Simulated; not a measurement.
A run on CuPt: DFT, PBE, norm-conserving pseudopotentials, the program's default files, scalar-relativistic.

Command: `dft run input.yaml --threads 1 --pin off --max-ram 2048MiB --backend cpu --events-out ev --progress --plain --runs-dir out`

```yaml
crystal:
  lattice:
    - [1.3700518697, 0.7909998158, 4.3105049159]
    - [-1.3700518697, 0.7909998158, 4.3105049159]
    - [0.0, -1.5819996315, 4.3105049159]
  atoms:
    - { symbol: Cu, position: [0.0, 0.0, 0.0] }
    - { symbol: Pt, position: [0.5, 0.5, 0.5] }
kpoints:
  mp_grid: { grid: [18, 18, 18] }
scf:
  occupations: { method: fermi_dirac, width: 0.05 }
hamiltonian:
  xc: pbe
  pseudopotentials: { kind: nc }
output:
  forces: true
  stress: true
  eigenvalues: true
  efg: { contact_densities: true }
```

Q: How does the run end?

A: It is refused before any iteration. The log ends:
```
Error: output.efg without hamiltonian.pseudopotentials.kind: paw|paw_fr|all_electron or hamiltonian.pseudopotentials.kind: all_electron — the all-electron EFG reconstruction needs the PAW one-centre densities; drop the efg request, or set kind: paw (paw_fr under spin-orbit coupling) (under a functional that reads the kinetic-energy density, kind: paw is refused in some combinations and carries risks of its own in the rest: see hamiltonian.xc for the refusals and hamiltonian.pseudopotentials.kind for the risks, both in the input reference; kind: paw is refused beside gw.static_remainder)
```

Cost: the run behind this (2 atoms in its input) lasted 0.02 s of wall time on one thread of Arm Neoverse V2. The host was shared, so the time is rough. The program was a development build.
